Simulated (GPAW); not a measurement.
Crystal: BAs.

```
B As
1.0
     2.93437    0.00000    0.00000
     0.00000    2.93437    0.00000
     0.00000    0.00000    2.93437
B As
1 1
Direct
  0.50000 0.50000 0.50000
  0.00000 0.00000 0.00000
```

The cell was built by a generator and needn't be a form met in nature.

```yaml
Program: GPAW 26.7.0
Task: relaxation of cell and atoms
Functional: BLYP
Potentials_or_basis: PAW data sets generated in the run's folder for this functional
Cutoff: 800 eV
Basis: pw
k_mesh: 9 × 9 × 9
Occupations: fermi-dirac, width 0.05 eV
Spin: no spin polarisation
```

At the start: pressure 10.5 GPa; volume 12.63 Å³/atom.

Question: Where does the relaxation end?

Answer: Over 4 steps the energy falls by 45.8 meV/atom and the volume is 14.10 Å³/atom (+11.6 %); space group Pm-3m (No. 221, to 0.05 Å).

The path:
| step | energy change (eV) | largest force (eV/Å) | pressure (GPa) | volume (Å³) |
| --- | --- | --- | --- | --- |
| 1 | 0.0000 | 0.0000 | 10.55 | 25.27 |
| 2 | -0.0276 | 0.0000 | 8.56 | 25.72 |
| 3 | -0.0911 | 0.0000 | 0.66 | 27.99 |
| 4 | -0.0916 | 0.0000 | 0.08 | 28.21 |

Final structure:
```yaml
crystal:
  lattice:
    - [3.04404, 0.00000, 0.00000]
    - [0.00000, 3.04404, 0.00000]
    - [0.00000, 0.00000, 3.04404]
  atoms:
    - { symbol: B, position: [0.50000, 0.50000, 0.50000] }
    - { symbol: As, position: [0.00000, 0.00000, 0.00000] }
```

Caveat: the real-space grid changes only in steps as the cell moves.

The BLYP cell relaxation behind this (2 atoms in its input) took 27 s (wall time) on one thread of Arm Neoverse V1. The host was shared with other jobs.
